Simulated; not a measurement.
A trial cell of HfIn4SiO6, before relaxation:

```cif
data_structure
_symmetry_space_group_name_H-M 'P312'
_symmetry_Int_Tables_number 149
_cell_length_a 5.1000
_cell_length_b 5.1000
_cell_length_c 8.1000
_cell_angle_alpha 90.000
_cell_angle_beta 90.000
_cell_angle_gamma 120.000
_cell_volume 182.46
loop_
_atom_site_label
_atom_site_type_symbol
_atom_site_symmetry_multiplicity
_atom_site_Wyckoff_symbol
_atom_site_fract_x
_atom_site_fract_y
_atom_site_fract_z
_atom_site_occupancy
Hf1 Hf 1 a 0.00000 0.00000 0.00000 1
In1 In 2 h 0.33333 0.66667 0.35000 1
In2 In 2 i 0.66667 0.33333 0.67000 1
Si1 Si 1 c 0.33333 0.66667 0.00000 1
O1 O 6 l 0.30667 0.36333 0.86500 1
```

All numbers below come from DFT PBE, scalar-relativistic, plane waves, PAW. Cutoff 420 eV, Gaussian smearing, Γ-centred meshes. Cell and atoms relax first on a coarse mesh, the cell is then made exact in the group found at 0.06 to 0.08 Å, and last on a converged mesh; the steps can't lower the symmetry of their start. No spin polarisation.

A guess keeps its type if space group and coordination stay and the shape of the cell changes little (axis ratios within about 15 %, angles within 6°); the volume may change.

Q: Does this structure survive the relaxation?

A: It doesn't keep its type. The symmetry stays P312 (No. 149). The volume per atom grows by 39.6 %, from 15.2 to 21.2 Å³. The shortest distance goes from 1.84 Å (Si–O) to 1.83 Å (Si–O). The ratio c/a of the conventional cell changes by a factor of 1.26. Counting neighbours within 15 % of an atom's shortest distance, the start has Hf 6, In 4, O 2, Si 6 and the end Hf 6, In 3, O 2, Si 6. In detail, at the end Hf is surrounded by 6 O at 2.10 Å and 3 Si at 3.05 Å; In on its first site has 3 O at 2.62 Å, 3 In at 3.20 Å and 1 Si at 3.21 Å; Si has 6 O at 1.83 Å, 3 Hf at 3.05 Å and 2 In at 3.21 Å; around O lie 1 Si at 1.83 Å, 1 Hf at 2.10 Å, 1 In at 2.32 Å, 4 O at 2.47–2.72 Å and 1 In at 2.62 Å; 1 more site not described.

```cif
data_structure
_symmetry_space_group_name_H-M 'P312'
_symmetry_Int_Tables_number 149
_cell_length_a 5.2774
_cell_length_b 5.2774
_cell_length_c 10.5590
_cell_angle_alpha 90.000
_cell_angle_beta 90.000
_cell_angle_gamma 120.000
_cell_volume 254.68
loop_
_atom_site_label
_atom_site_type_symbol
_atom_site_symmetry_multiplicity
_atom_site_Wyckoff_symbol
_atom_site_fract_x
_atom_site_fract_y
_atom_site_fract_z
_atom_site_occupancy
Hf1 Hf 1 a 0.00000 0.00000 0.00000 1
In1 In 2 h 0.33333 0.66667 0.30446 1
In2 In 2 i 0.66667 0.33333 0.78919 1
Si1 Si 1 c 0.33333 0.66667 0.00000 1
O1 O 6 l 0.30634 0.37162 0.89971 1
```

The zero of energy is the elements' standard structures at the same level (O₂ as a molecule); no fitted shifts are applied.

Q: At what energy does it end?

A: −1.80 eV/atom. It lies below the elements, which doesn't yet make it stable against other compounds or structures.

The last run used a 6×6×4 mesh (in the run's order of axes) for its 12-atom cell and Gaussian smearing of 0.10 eV. No dispersion correction is applied, so the spacing and binding between layers, chains or molecules are poorly described. Spin–orbit coupling, which can matter for Hf, is left out. A later test with randomly moved atoms came back to the same energy, though modes that don't fit the test's cell weren't probed.

Cost: 3 of the runs behind this (PBE cell relaxation; inputs of 12 atoms) took 70 s to 8.4 min of wall time each, on one thread of AMD EPYC 7R43 (Zen 3). Launch command: `dft run input.yaml --threads 1 --pin off --max-ram 2816MiB --backend cpu --events-out ev --progress --plain --runs-dir out`. The hosts were shared, so the times are rough. The program was a development build.
